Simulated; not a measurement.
Level of theory: DFT PBE, scalar-relativistic, plane waves, PAW. All cells share a 420 eV cutoff and Γ-centred k meshes spaced about 0.3 Å⁻¹ or finer (0.25 for metals, 2π included). No spin polarisation in the final relaxations.

These are static total energies at zero pressure. All come from trial cells, and lower structures may exist.

**Question.** Which of these relaxed structures of Cd4TeO3 is the lowest in energy?
A. Space group I-42m (No. 121), tetragonal, a = 5.642 Å, c = 10.170 Å. Cd has 3 O at 2.23–2.28 Å and 1 Te at 2.78 Å; around Te lie 4 Cd at 2.78 Å; around O on a site of symmetry -42m lie 4 Cd at 2.23 Å; O on a site of symmetry -4 has 4 Cd at 2.28 Å.
B. Space group P-43m (No. 215), cubic, a = 5.483 Å. Cd has 3 O at 2.28 Å and 1 Te at 2.71 Å; around Te lie 4 Cd at 2.71 Å; O is surrounded by 4 Cd at 2.28 Å.
C. Space group Pmm2 (No. 25), orthorhombic, a = 3.305 Å, b = 6.113 Å, c = 7.735 Å. Cd on its first site has 3 O at 2.26–2.32 Å, 2 Cd at 3.03–3.08 Å and 2 Te at 3.17 Å; Cd on its second site is surrounded by 2 O at 2.26 Å, 2 O at 2.51 Å, 1 O at 3.02 Å, 2 Cd at 3.06 Å and 1 Te at 3.08 Å; Te is surrounded by 6 Cd at 3.08–3.17 Å and 2 Te at 3.31 Å; around O on its first site lie 2 Cd at 2.32 Å and 4 Cd at 2.51 Å; 2 more sites not described.
D. Space group P3m1 (No. 156), trigonal, a = 3.828 Å, c = 12.933 Å. Cd on its first site is surrounded by 4 O at 2.26 Å; Cd on its second site is surrounded by 1 O at 2.16 Å and 3 Te at 2.81 Å; around Te lie 3 Cd at 2.81 Å and 1 Cd at 3.02 Å; O on its first site has 4 Cd at 2.25–2.26 Å; 4 more sites not described.

**Answer.** A. It has space group I-42m (No. 121); the next, D, with space group P3m1 (No. 156), lies 25 meV/atom higher. Counting O or Te atoms around Cd (for each partner element, those within 1.25 times its shortest distance or 1.15 times the sum of covalent radii, where it is the nearest in units of that sum or under 1.3), the lowest and the next both have Cd 4.

These runs have no spin–orbit coupling, which can matter for Te. With atoms moved at random, I-42m came back. Without a clear test, and held by symmetry: P3m1, P-43m and Pmm2.

Some structure types and database cells were kept out of the candidates from the start, so a known form may be missing.

Run times: 8 of the runs behind this (PBE cell relaxation; inputs of 8 atoms) took 6.5 s to 6.1 min of wall time each (median 52 s), on one thread of Intel Xeon 6975P-C (Granite Rapids). Launch command: `dft run input.yaml --threads 1 --pin off --max-ram 2560MiB --backend cpu --events-out ev --progress --plain --runs-dir out`. The hosts were shared, so the times are rough. The program was a development build.
